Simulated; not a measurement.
Method: DFT PBE, scalar-relativistic, plane waves, PAW. All cells share a 420 eV cutoff and Γ-centred k meshes spaced at most about 0.3 Å⁻¹ (about 0.25 or finer for metals, 2π included). Spin is collinear.

Temperature and zero-point effects are left out.

Two forms of YbRh2 were relaxed alike.

A. (parallel moments up to 0.3 μB)

Space group P6/mmm (No. 191). a = 4.468 Å, b = 4.468 Å, c = 3.144 Å, α = 90.00°, β = 90.00°, γ = 120.00°
```csv
atom,site,symmetry,x,y,z
Yb,1b,6/mmm,0.0000,0.0000,0.5000
Rh,2c,-6m2,0.3333,0.6667,0.0000
```

B. (parallel moments up to 0.3 μB)

Space group P4/mbm (No. 127). a = 5.115 Å, b = 5.115 Å, c = 4.502 Å, α = 90.00°, β = 90.00°, γ = 90.00°
```json
{"atom": "Yb", "site": "2b", "symmetry": "4/m..", "x": "0.0000", "y": "0.0000", "z": "0.5000"}
{"atom": "Rh", "site": "4g", "symmetry": "m.2m", "x": "0.1768", "y": "0.6768", "z": "0.0000"}
```

Problem. Which form is favoured at zero pressure, and by what margin per atom?

Solution. B is lower, by 13 meV/atom. A has space group P6/mmm (No. 191), 18.1 Å³/atom and no gap on its mesh; B has space group P4/mbm (No. 127), 19.6 Å³/atom and no gap. Counting all near atoms (those within 1.25 times the shortest distance at each site; a plus sign parts nearer from farther groups), A has Yb 14, Rh 3+8 and B has Yb 8+4, Rh 5+4. The lower one is the more open, so pressure narrows the difference. In A, Yb is surrounded by 12 Rh at 3.02 Å and 2 Yb at 3.14 Å; Rh is surrounded by 3 Rh at 2.58 Å, 6 Yb at 3.02 Å and 2 Rh at 3.14 Å. In B, Yb has 8 Rh at 2.94 Å and 4 Yb at 3.62 Å; Rh is surrounded by 5 Rh at 2.56–2.67 Å and 4 Yb at 2.94 Å. Both come from invented guesses. The lowest form computed isn't among them: it has the cubic Laves (C15) type, space group Fd-3m (No. 227), 17.8 Å³/atom, is reached from a cell as deposited in COD and lies 262 meV/atom below the best shown.

The k mesh leaves some 4 meV/atom of noise in the energy of each metallic cell. The 4f shell of Yb is treated without a Hubbard U. Another magnetic order may lie lower. Cells relaxed within their symmetry can be saddle points. Some types were kept out of the candidates beforehand, so the set may lack a known form.
